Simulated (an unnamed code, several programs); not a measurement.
RbZnF₃ (cubic perovskite), relaxed with PBE in the unnamed code (plane waves, PAW): it is cubic, Pm-3m (No. 221); conventional cell a = 4.188 Å, 14.69 Å³ an atom. Rb is surrounded by 12 F at 2.96 Å; Zn is surrounded by 6 F at 2.09 Å; F is surrounded by 2 Zn at 2.09 Å and 4 Rb at 2.96 Å. The cell was then scaled with its shape and fractional coordinates held. No spin polarisation and no zero-point or thermal motion; the cell was built from a prototype and may be hypothetical.

```csv
V (Å³/atom),E (meV/atom)
13.806,12.56
14.247,2.93
14.687,0.00
15.569,9.93
```

Task: Pass a cubic E = c₀ + c₁u + c₂u² + c₃u³, with u = V − 14.577 Å³, through these points.

Result: c₀ = 0.17, c₁ = -3.147, c₂ = 15.162, c₃ = -2.0841 (meV and Å³).

Task: Where is the minimum, and what bulk modulus follows?

Result: dE/du = 0 at u = +0.106, so V₀ = 14.68 Å³. B = V₀ d²E/dV² = 14.68 × (2c₂ + 6c₃u) = 14.68 × 28.998 = 426 meV/Å³, and 1 meV/Å³ is 0.16022 GPa: 68 GPa. A third-order Birch-Murnaghan fit to all five points gives 14.69 Å³ and 68 GPa.

Task: Predict the energy and the pressure at the withheld volume, 15.128 Å³.

Result: With u = +0.551: E ≈ 2.69 meV and P = −dE/dV ≈ -1.87 GPa. The run gives 2.58 meV and, from its stress, -1.87 GPa.

Run times: 5 of the runs behind this (PBE single point; inputs of 5 atoms) took 0.97 to 1 s of wall time each (median 1 s), on 2 threads of Arm Neoverse V2. Launch command: `dft run input.yaml --threads 2 --pin off --max-ram 3686MiB --backend cpu --events-out ev --progress --plain --runs-dir out`. The hosts were shared, so the times are rough. The unnamed code was a development build.
